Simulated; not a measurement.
Space group P3m1 (No. 156). a = 3.151 Å, b = 3.151 Å, c = 10.162 Å, α = 90.00°, β = 90.00°, γ = 120.00°
| atom | site | symmetry | x | y | z |
| --- | --- | --- | --- | --- | --- |
| Al | 1c | 3m. | 0.6667 | 0.3333 | 0.0022 |
| Al | 1c | 3m. | 0.6667 | 0.3333 | 0.4947 |
| Al | 1a | 3m. | 0.0000 | 0.0000 | 0.2487 |
| Ga | 1a | 3m. | 0.0000 | 0.0000 | 0.7494 |
| N | 1c | 3m. | 0.6667 | 0.3333 | 0.1904 |
| N | 1c | 3m. | 0.6667 | 0.3333 | 0.6829 |
| N | 1a | 3m. | 0.0000 | 0.0000 | 0.4367 |
| N | 1a | 3m. | 0.0000 | 0.0000 | 0.9450 |

Equation of state of this Al$_{3}$GaN$_{4}$ structure (not necessarily the ground state), with shape and atoms relaxed at each volume where symmetry leaves them free. These are results of DFT PBE, scalar-relativistic, plane waves, PAW, not measurements.

Cutoff 420 eV; k points 12×12×4 on the computed 8-atom cell (Γ-centred); Gaussian smearing, width 0.02 eV; no spin polarisation.

| V (Å³/atom) | E − E(largest V) (meV/atom) | P (GPa) | gap on mesh (eV) |
| --- | --- | --- | --- |
| 9.613 | 59.71 | 31.03 | 4.11 |
| 9.941 | 6.31 | 21.44 | 3.86 |
| 10.269 | -28.89 | 13.19 | 3.62 |
| 10.596 | -48.45 | 6.10 | 3.39 |
| 10.924 | -54.54 | 0.01 | 3.17 |
| 11.252 | -49.07 | -5.23 | 2.95 |
| 11.579 | -33.65 | -9.74 | 2.75 |
| 12.016 | 0.00 | -14.77 | 2.49 |

**Question.** Fit a third-order Birch–Murnaghan equation, E = E0 + (9V0B0/16)·[(x − 1)³B0' + (x − 1)²(6 − 4x)] with x = (V0/V)^(2/3), to E(V).

**Answer.** V0 = 10.92 Å³/atom, B0 = 188 GPa, B0' = 4.0.

The cell was found from a structure generator's guess, not taken from experiment.

One of the runs behind this, the PBE cell relaxation (8 atoms in its input), took 9.6 s of wall time on 4 threads of Arm Neoverse V2, with a peak memory of 0.47 GiB. Launch command: `dft run input.yaml --threads 4 --pin off --max-ram 8192MiB --backend cpu --events-out ev --progress --plain --runs-dir out`. The host was shared, so the time is rough. The program was a development build.
